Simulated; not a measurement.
Zincblende KF, relaxed with r2SCAN. Space group F-43m (No. 216), cubic; a = 5.871 Å in the conventional setting, 25.29 Å³ an atom. K is surrounded by 4 F at 2.54 Å; F is surrounded by 4 K at 2.54 Å.

```cif
data_structure
_symmetry_space_group_name_H-M 'P 1'
_symmetry_Int_Tables_number 1
_cell_length_a 4.1513
_cell_length_b 4.1513
_cell_length_c 4.1513
_cell_angle_alpha 60.000
_cell_angle_beta 60.000
_cell_angle_gamma 60.000
_cell_volume 50.59
loop_
_atom_site_label
_atom_site_type_symbol
_atom_site_fract_x
_atom_site_fract_y
_atom_site_fract_z
_atom_site_occupancy
K1 K 0.00000 0.00000 0.00000 1
F1 F 0.25000 0.25000 0.25000 1
```

4 runs of a plane-wave code on this cell differ in the functional (and in the settings that go with it). Levels are in eV from each run's valence top; v1 is the last filled band, c1 the first empty one.

Run A, mean stress -0.2 GPa (compression positive):
```tsv
point	v4	v3	v2	v1	c1	c2
Γ	-9.80	-0.22	-0.22	-0.22	8.17	15.59
X	-9.82	-0.45	0.00	0.00	11.35	11.51
U	-9.77	-0.34	-0.07	-0.04	11.28	11.90
L	-9.85	-0.26	-0.12	-0.12	11.07	12.37
W	-9.75	-0.27	-0.16	0.00	11.39	11.78
```

Run B, mean stress -2.1 GPa (compression positive):
```tsv
point	v4	v3	v2	v1	c1	c2
Γ	-9.35	-0.22	-0.22	-0.22	4.93	11.67
X	-9.37	-0.48	0.00	0.00	8.07	8.18
U	-9.32	-0.36	-0.08	-0.04	8.00	8.56
L	-9.40	-0.29	-0.13	-0.13	7.81	8.98
W	-9.30	-0.28	-0.18	0.00	8.10	8.45
```

Run C, mean stress 0.0 GPa (compression positive):
```tsv
point	v4	v3	v2	v1	c1	c2
Γ	-9.77	-0.21	-0.21	-0.21	5.75	12.62
X	-9.80	-0.44	0.00	0.00	8.84	8.95
U	-9.75	-0.32	-0.07	-0.04	8.76	9.34
L	-9.82	-0.26	-0.12	-0.12	8.56	9.87
W	-9.73	-0.25	-0.17	0.00	8.86	9.22
```

Run D, mean stress -0.3 GPa (compression positive):
```tsv
point	v4	v3	v2	v1	c1	c2
Γ	-9.81	-0.23	-0.23	-0.23	11.38	19.21
X	-9.82	-0.45	0.00	0.00	14.62	14.83
U	-9.78	-0.35	-0.07	-0.04	14.57	15.22
L	-9.87	-0.26	-0.13	-0.13	14.34	15.64
W	-9.76	-0.29	-0.15	0.00	14.67	15.12
```

**Question.** Match the runs to LDA, r2SCAN, DDH-PBE0, r2SCAN0.

**Answer.** A is r2SCAN0, B is LDA, C is r2SCAN, D is DDH-PBE0. In order of the gap: LDA 4.93, r2SCAN 5.75, r2SCAN0 8.17, DDH-PBE0 11.38 eV.

(Calculated; spin-unpolarised; the phase may be known or hypothetical.)

The program warns that its thresholds are loose for a hybrid's stress.

The meshes of the hybrids are coarse, so their gaps aren't converged to the digits shown.

Cost: 8 timed runs behind this (inputs of 2 atoms) took 1.2 to 46 s of wall time each (median 5.6 s), on 2 threads of Arm Neoverse V1. Of these: LDA single point, 1.2 s; PBE band structure, 1.8 s; r2SCAN single point, 3.1 s; r2SCAN relaxation, 6.5 s; PBE relaxation, 8.1 s; r2SCAN0 single point, 46 s. Launch command: `dft run input.yaml --threads 2 --pin off --max-ram 2211MiB --backend cpu --events-out ev --progress --plain --runs-dir out`. This isn't a like-for-like benchmark. The hosts were shared with other jobs. The program was a development build.
